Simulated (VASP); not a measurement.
Runs of VASP 6.6.1 on C3OH6. The cell holds a molecule in a box, 10 atoms: a = 14.736 Å, b = 15.236 Å, c = 15.736 Å, α = 90.00°, β = 90.00°, γ = 90.00°. 

| level | potentials or basis | grid for exact exchange (PRECFOCK) | screening parameter | gap on the mesh (eV) | largest force (eV/Å) |
| --- | --- | --- | --- | --- | --- |
| RPBE+D3(BJ) | VASP PAW PBE potentials, release 64 (C, O, H) | - | - | 3.79 | 0.31 |
| PBEsol | VASP PAW PBE potentials, release 64 (C, O, H) | - | - | 3.69 | 0.32 |
| optB86b-vdW | VASP PAW PBE potentials, release 64 (C, O, H) | - | - | 3.76 | 0.09 |
| RPBE | VASP PAW PBE potentials, release 64 (C, O, H) | - | - | 3.79 | 0.39 |
| HSE06+D3(BJ) | VASP PAW PBE potentials, release 64 (C, O, H) | Fast | 0.2 1/A | 5.73 | 1.13 |
| rev-vdW-DF2 | VASP PAW PBE potentials, release 64 (C, O, H) | - | - | 3.75 | (a) |
| LDA | VASP PAW LDA potentials, release 64 (C, O, H) | - | - | (b) | 0.79 |

Alike in all rows: task single point; no spin polarisation; cell as given; k mesh 1 × 1 × 1; cutoff (eV) 400; smearing gaussian 0.01 eV.

Problem. Estimate the missing entries.

Solution. (a) 0.12; (b) 3.62.

Caveats: the standard files for N, O and F lose accuracy on very short bonds; the PAW data sets were made with another functional, which shifts forces and pressure a little (some runs).

Runs at the PBE level aren't shown here.

Wall time of the runs with 10 atoms in the input: LDA single point, 34 s; RPBE single point, 42 s; RPBE+D3(BJ) single point, 44 s; PBEsol single point, 57 s; HSE06+D3(BJ) single point, 80 s; optB86b-vdW single point, 9.8 min; rev-vdW-DF2 single point, 10 min. They ran on 4 MPI ranks of Intel Xeon 6975P-C (Granite Rapids). Each time covers all that its run computed. The hosts were shared with other jobs.
